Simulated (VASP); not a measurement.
YCu: band structure with revPBE

Crystal: YCu.

```xyz
2
Lattice="0.0000 2.8780 2.8780 2.8780 0.0000 2.8780 2.8780 2.8780 0.0000" Properties=species:S:1:pos:R:3 pbc="T T T"
Y     2.8780    2.8780    2.8780
Cu    0.0000    0.0000    0.0000
```

The cell was built by a generator and needn't be a form met in nature.

```
Program                : VASP 6.6.1
Task                   : band structure
Functional             : revPBE
Potentials or basis    : VASP PAW PBE potentials, release 64 (Y_sv, Cu)
Cutoff                 : 520 eV
k mesh                 : 8 × 8 × 8
Occupations            : fermi-dirac, width 0.05 eV
Spin                   : no spin polarisation
Further INCAR settings : ALGO = Normal; EDIFF = 1e-07
```

| Quantity | Value |
| --- | --- |
| Band gap along the path | none (metal or under the smearing width) |

Levels at the corners of the path, in eV from the Fermi level:
| point | band 8 | band 9 | band 10 | band 11 | band 12 | band 13 | band 14 | band 15 |
| --- | --- | --- | --- | --- | --- | --- | --- | --- |
| Γ | -3.39 | -3.39 | -3.39 | 2.02 | 2.02 | 2.02 | 3.28 | 3.28 |
| X | -3.11 | -2.99 | -2.99 | -0.41 | 0.64 | 3.37 | 3.37 | 4.04 |
| X | -3.11 | -2.99 | -2.99 | -0.41 | 0.64 | 3.37 | 3.37 | 4.04 |
| W | -3.26 | -2.99 | -2.69 | -0.14 | -0.14 | 0.43 | 4.15 | 4.22 |
| W | -3.26 | -2.99 | -2.69 | -0.14 | -0.14 | 0.43 | 4.16 | 4.22 |
| K | -3.13 | -3.03 | -2.87 | -0.35 | -0.33 | 1.57 | 2.95 | 3.71 |
| K | -3.13 | -3.03 | -2.87 | -0.35 | -0.33 | 1.57 | 2.95 | 3.71 |
| Γ | -3.39 | -3.39 | -3.39 | 2.02 | 2.02 | 2.02 | 3.28 | 3.28 |
| Γ | -3.39 | -3.39 | -3.39 | 2.02 | 2.02 | 2.02 | 3.28 | 3.28 |
| L | -3.05 | -3.05 | -2.58 | -2.08 | 0.39 | 0.39 | 3.59 | 3.59 |
| L | -3.05 | -3.05 | -2.58 | -2.08 | 0.39 | 0.39 | 3.59 | 3.59 |
| U | -3.13 | -3.03 | -2.87 | -0.35 | -0.33 | 1.57 | 2.95 | 3.71 |
| U | -3.13 | -3.03 | -2.87 | -0.35 | -0.33 | 1.57 | 2.95 | 3.71 |
| W | -3.26 | -2.99 | -2.69 | -0.14 | -0.14 | 0.43 | 4.13 | 4.22 |
| W | -3.26 | -2.99 | -2.69 | -0.14 | -0.14 | 0.43 | 4.14 | 4.22 |
| L | -3.05 | -3.05 | -2.58 | -2.08 | 0.39 | 0.39 | 3.59 | 3.59 |
| L | -3.05 | -3.05 | -2.58 | -2.08 | 0.39 | 0.39 | 3.59 | 3.59 |
| K | -3.13 | -3.03 | -2.87 | -0.35 | -0.33 | 1.57 | 2.95 | 3.71 |
| U | -3.13 | -3.03 | -2.87 | -0.35 | -0.33 | 1.57 | 2.95 | 3.71 |
| X | -3.11 | -2.99 | -2.99 | -0.41 | 0.64 | 3.37 | 3.37 | 4.04 |

It took 2 min on 1 thread of Intel(R) Xeon(R) Platinum 8488C (Sapphire Rapids), with other jobs on the host, peak memory 0.31 GiB.

Caveat: the log is that of the step along the path at fixed density, whose energy, stress, charges and moments have no meaning.
